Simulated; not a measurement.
## Levels of theory on RbLuS₂ (NaFeO2-type start)

The compound was started in one structure type and brought to zero pressure at each level (plane-wave PAW code unnamed, Gaussian smearing of 0.05 eV, scalar-relativistic unless SOC, spin–orbit coupling, is named).

Whether the compound forms in this structure isn't claimed.

The cell at PBEsol (neighbours within 15 % of each site's shortest distance, so a longer bond may be listed from one end only): It takes space group R-3m (No. 166, trigonal). Conventional cell: a = 3.932 Å, b = 3.932 Å, c = 22.636 Å, α = 90.00°, β = 90.00°, γ = 120.00°. Rb (site symmetry -3m) has 6 S at 3.26 Å as nearest neighbours. Lu (site symmetry -3m) is surrounded by 6 S at 2.69 Å. Around S (site symmetry 3m) lie 3 Lu at 2.69 Å.

```tsv
level	cutoff (eV)	k-mesh	final group	a (Å)	c (Å)	V (Å³/atom)	gap (eV)	B0 (GPa)	E_f (eV/atom)
PBEsol	420	10×10×10	R-3m	3.932	22.636	25.26	2.07	48	-1.86
```

Question: Estimate the row for PBE (420 eV, 10×10×10 mesh).

Answer: final group R-3m, a (Å) 4.002, c (Å) 22.989, V (Å³/atom) 26.57, gap (eV) 2.33, B0 (GPa) 44, E_f (eV/atom) -1.82.

Volumes against PBE: PBEsol −4.9 %. PBEsol < PBE is the usual order of volumes: a stronger gradient correction lowers the energy of inhomogeneous, expanded densities and so lengthens the bonds (here 1.7 % in length from PBEsol to PBE, a third of the change in volume). Of these two, the larger cell is the softer: stretching the PBEsol crystal to the PBE volume along its own (Murnaghan) curve would take its modulus to B0 (V0/V)^B0′ = 48 × (25.26/26.57)^4.5 = 38 GPa, against 44 GPa found, so volume alone would soften it more than is found. The formation energy spans 0.04 eV/atom over the functionals (PBEsol lowest, PBE highest); the spread holds the functional's effect on the elements as well as on the compound.

The heavy elements are treated without spin–orbit coupling. The PAW datasets were made for PBE. Gaps are (generalised) Kohn–Sham gaps. E_f is the formation energy from the elements run alike, at 0 K, without zero-point energy or dispersion between the molecules, chains or layers of the solid elements; it is good to about 0.01 eV/atom as a calculation.

All runs used the PAW datasets of the set soft_2.

Wall time of the runs with 4 atoms in the input, where recorded: PBEsol fixed-volume relaxation (4 runs), 23 to 25 s each on 4 threads; PBEsol single point, 24 s on 4 threads; PBE fixed-volume relaxation (7 runs), 31 to 40 s each on 2 threads; PBE single point, 48 s on 2 threads. They ran on Intel Xeon Platinum 8375C (Ice Lake), where recorded. Launch command of the longest: `dft run input.yaml --threads 2 --pin off --max-ram 2662MiB --backend cpu --events-out ev --progress --plain --runs-dir out`. This isn't a like-for-like benchmark. Some hosts were shared, so the times are rough. The program was a development build.
